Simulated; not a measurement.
The elements of this relaxed trial crystal are hidden behind letters.

```
lattice vectors (Å)
   3.8939    2.2482    4.9490
  -3.8939    2.2482    4.9490
   0.0000   -4.4963    4.9490
fractional positions
X 0.3226 0.6774 0.0000
X 0.0000 0.3226 0.6774
X 0.6774 0.0000 0.3226
Z 0.0808 0.9192 0.5000
Z 0.5000 0.0808 0.9192
Z 0.9192 0.5000 0.0808
Q 0.1896 0.1896 0.1896
Q 0.8104 0.8104 0.8104
```

Method: DFT PBE, scalar-relativistic, plane waves, PAW. Plane waves to 420 eV, a 6×6×6 mesh through Γ for the 8-atom cell and 0.02 eV Gaussian smearing; no spin polarisation.

| Property | Result |
| --- | --- |
| Space group | R32 (No. 155) |
| Conventional cell | a = 7.788 Å, c = 14.847 Å |
| Volume per atom | 32.49 Å³ |
| Density | 1.28 g/cm³ |
| Energy over the elements | −0.381 eV/atom |
| Gap on the 6×6×6 mesh of the 8-atom cell | 0.53 eV |

Energies are uncorrected and count from the elements' standard states at the same level.

**Question.** X is an s-block element of period 4, Z is an s-block element of period 2 and Q is a p-block element of period 3. Which elements are they?

**Answer.** X = K, Z = Li, Q = P, so the formula is K3Li3P2. Density times volume gives a mean mass of 1.28 × 32.49/1.6605 = 25.0 u per atom, and this set has 25.0 u. K is surrounded by 2 Li at 3.11 Å, 2 P at 3.39 Å, 2 P at 3.77 Å, 4 Li at 3.84–3.94 Å and 6 K at 4.35–4.57 Å; around Li lie 2 P at 2.36 Å and 2 K at 3.11 Å; around P lie 3 Li at 2.36 Å, 3 K at 3.39 Å and 3 K at 3.77 Å. Other sets within the hints have nearly the same mass, so mass alone doesn't settle it; this one was computed.

Kohn–Sham gaps at this level usually fall short of measured ones. A later test with randomly moved atoms came back to the same energy, though modes that don't fit the test's cell weren't probed. Another cell of the same search, in R-3m, lies 73 meV/atom lower, so this cell isn't the stable form at this level.

Time and hardware: 3 of the runs behind this (PBE cell relaxation; inputs of 8 atoms) took 45 to 50 s of wall time each, on one thread of Arm Neoverse V2. Launch command: `dft run input.yaml --threads 1 --pin off --max-ram 2560MiB --backend cpu --events-out ev --progress --plain --runs-dir out`. The hosts were shared with other jobs. The program was a development build.
